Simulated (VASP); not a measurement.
# Be: stacking-fault energies

Be, P6_3/mmc (no. 194), 10 atoms in the cell. PBE, tilted supercell; PAW potentials Be (PBE set).

Layers: 10; Slip plane: (0001); Slip vector: 1/3<10-10>.

## Input

INCAR.step1:
```
ALGO     = Normal         # electronic algorithm
EDIFF    = 1E-7           # SCF threshold, eV
EDIFFG   = -0.005         # ionic threshold
ENCUT    = 380            # plane-wave cutoff, eV
IBRION   = 2              # ionic algorithm
ISIF     = 3              # what is computed and relaxed
ISMEAR   = 1              # smearing method
KPAR     = 4            
LASPH    = True           # aspherical terms in the spheres
LCHARG   = False          # write CHGCAR
LREAL    = False          # projectors in reciprocal space
LWAVE    = False          # write WAVECAR
NELM     = 100            # most SCF steps
NSW      = 30             # ionic steps
PREC     = Accurate       # precision mode
SIGMA    = 0.15           # smearing width, eV
```

INCAR.step2:
```
ALGO     = Normal         # electronic algorithm
EDIFF    = 1E-6           # SCF threshold, eV
ENCUT    = 400            # plane-wave cutoff, eV
ISMEAR   = 1              # smearing method
KPAR     = 4            
LASPH    = True           # aspherical terms in the spheres
LCHARG   = False          # write CHGCAR
LREAL    = False          # projectors in reciprocal space
LWAVE    = False          # write WAVECAR
NCORE    = 1            
NELM     = 100            # most SCF steps
PREC     = Accurate       # precision mode
SIGMA    = 0.05           # smearing width, eV
```

INCAR.step3, as INCAR.step2 but for:
```
+ EDIFFG = -0.02
+ IBRION = 2
+ NSW = 20
```

KPOINTS.step1:
```
k-points
0
Gamma
  16 16 9
```

KPOINTS.step2:
```
Automatic mesh
0
Gamma
  20 20 3
  0 0 0
```

POSCAR.step1:
```
Be
1.0
    2.2853000000      0.0000000000      0.0000000000
   -1.1426500000      1.9791278600      0.0000000000
    0.0000000000      0.0000000000      3.5842000000
Be
2
Direct
    0.6666666700      0.3333333300      0.7500000000
    0.3333333300      0.6666666700      0.2500000000
```

POSCAR.step2:
```
Be
1.0
    2.2666370765      0.0000000000      0.0000000000
   -1.1333185383      1.9629652941      0.0000000000
    0.0000000000      0.0000000000     17.7906502096
Be
10
Direct
    0.3333333300      0.6666666700      0.0500000000
    0.6666666700      0.3333333300      0.1500000000
    0.3333333300      0.6666666700      0.2500000000
    0.6666666700      0.3333333300      0.3500000000
    0.3333333300      0.6666666700      0.4500000000
    0.6666666700      0.3333333300      0.5500000000
    0.3333333300      0.6666666700      0.6500000000
    0.6666666700      0.3333333300      0.7500000000
    0.3333333300      0.6666666700      0.8500000000
    0.6666666700      0.3333333300      0.9500000000
```

POSCAR.step3:
```
Be
1.0
    2.2666370765      0.0000000000      0.0000000000
   -1.1333185383      1.9629652941      0.0000000000
    0.0000000000     -0.3271608823     17.7906502096
Be
10
Selective dynamics
Direct
    0.3374999970      0.6750000030      0.0500000000  F F T
    0.6791666700      0.3583333300      0.1500000000  F F T
    0.3541666630      0.7083333370      0.2500000000  F F T
    0.6958333370      0.3916666630      0.3500000000  F F T
    0.3708333300      0.7416666700      0.4500000000  F F T
    0.7125000030      0.4249999970      0.5500000000  F F T
    0.3874999970      0.7750000030      0.6500000000  F F T
    0.7291666700      0.4583333300      0.7500000000  F F T
    0.4041666630      0.8083333370      0.8500000000  F F T
    0.7458333370      0.4916666630      0.9500000000  F F T
```

POSCAR.step4:
```
Be
1.0
    2.2666370765      0.0000000000      0.0000000000
   -1.1333185383      1.9629652941      0.0000000000
    0.0000000000     -0.6543217647     17.7906502096
Be
10
Selective dynamics
Direct
    0.3416666630      0.6833333370      0.0500000000  F F T
    0.6916666700      0.3833333300      0.1500000000  F F T
    0.3749999970      0.7500000030      0.2500000000  F F T
    0.7250000030      0.4499999970      0.3500000000  F F T
    0.4083333300      0.8166666700      0.4500000000  F F T
    0.7583333370      0.5166666630      0.5500000000  F F T
    0.4416666630      0.8833333370      0.6500000000  F F T
    0.7916666700      0.5833333300      0.7500000000  F F T
    0.4749999970      0.9500000030      0.8500000000  F F T
    0.8250000030      0.6499999970      0.9500000000  F F T
```

POSCAR.step5:
```
Be
1.0
    2.2666370765      0.0000000000      0.0000000000
   -1.1333185383      1.9629652941      0.0000000000
    0.0000000000     -0.9814826470     17.7906502096
Be
10
Selective dynamics
Direct
    0.3458333300      0.6916666700      0.0500000000  F F T
    0.7041666700      0.4083333300      0.1500000000  F F T
    0.3958333300      0.7916666700      0.2500000000  F F T
    0.7541666700      0.5083333300      0.3500000000  F F T
    0.4458333300      0.8916666700      0.4500000000  F F T
    0.8041666700      0.6083333300      0.5500000000  F F T
    0.4958333300      0.9916666700      0.6500000000  F F T
    0.8541666700      0.7083333300      0.7500000000  F F T
    0.5458333300      0.0916666700      0.8500000000  F F T
    0.9041666700      0.8083333300      0.9500000000  F F T
```

POSCAR.step6:
```
Be
1.0
    2.2666370765      0.0000000000      0.0000000000
   -1.1333185383      1.9629652941      0.0000000000
    0.0000000000     -1.3086435294     17.7906502096
Be
10
Selective dynamics
Direct
    0.3499999970      0.7000000030      0.0500000000  F F T
    0.7166666700      0.4333333300      0.1500000000  F F T
    0.4166666630      0.8333333370      0.2500000000  F F T
    0.7833333370      0.5666666630      0.3500000000  F F T
    0.4833333300      0.9666666700      0.4500000000  F F T
    0.8500000030      0.6999999970      0.5500000000  F F T
    0.5499999970      0.1000000030      0.6500000000  F F T
    0.9166666700      0.8333333300      0.7500000000  F F T
    0.6166666630      0.2333333370      0.8500000000  F F T
    0.9833333370      0.9666666630      0.9500000000  F F T
```

Commands (each step's output is kept before the next begins):
```
cat potpaw_PBE.64/Be/POTCAR > POTCAR
cp INCAR.step1 INCAR
cp KPOINTS.step1 KPOINTS
cp POSCAR.step1 POSCAR
mpirun -np 4 vasp_std > vasp.out
rm WAVECAR CHG
cp INCAR.step2 INCAR
cp KPOINTS.step2 KPOINTS
cp POSCAR.step2 POSCAR
mpirun -np 4 vasp_std > vasp.out
rm WAVECAR CHG
cp INCAR.step3 INCAR
cp POSCAR.step3 POSCAR
mpirun -np 4 vasp_std > vasp.out
rm WAVECAR CHG
cp POSCAR.step4 POSCAR
mpirun -np 4 vasp_std > vasp.out
rm WAVECAR CHG
cp POSCAR.step5 POSCAR
mpirun -np 4 vasp_std > vasp.out
rm WAVECAR CHG
cp POSCAR.step6 POSCAR
mpirun -np 4 vasp_std > vasp.out
```

## Result

- Stable fault (mJ/m²): 529
- Highest of the places run (mJ/m²): 800
- Fault area a cell (Å²): 4.449

Energy along the slip:

| Share of the slip vector | mJ/m² |
|---|---|
| 0.00 | 0 |
| 0.25 | 326 |
| 0.50 | 800 |
| 0.75 | 740 |
| 1.00 | 529 |

Limits: the atoms relax along the third lattice vector alone, which leans a little with the slip; the slip tilts the cell and so moves its k mesh: in metals the stable fault's energy is sure to about 30 mJ/m² alone, so a small one isn't resolved.

VASP 6.6.1 took 1157 s on 4 cores (Intel Xeon Platinum 8259CL @ 2.50GHz (Skylake/Cascade Lake)), a shared host.
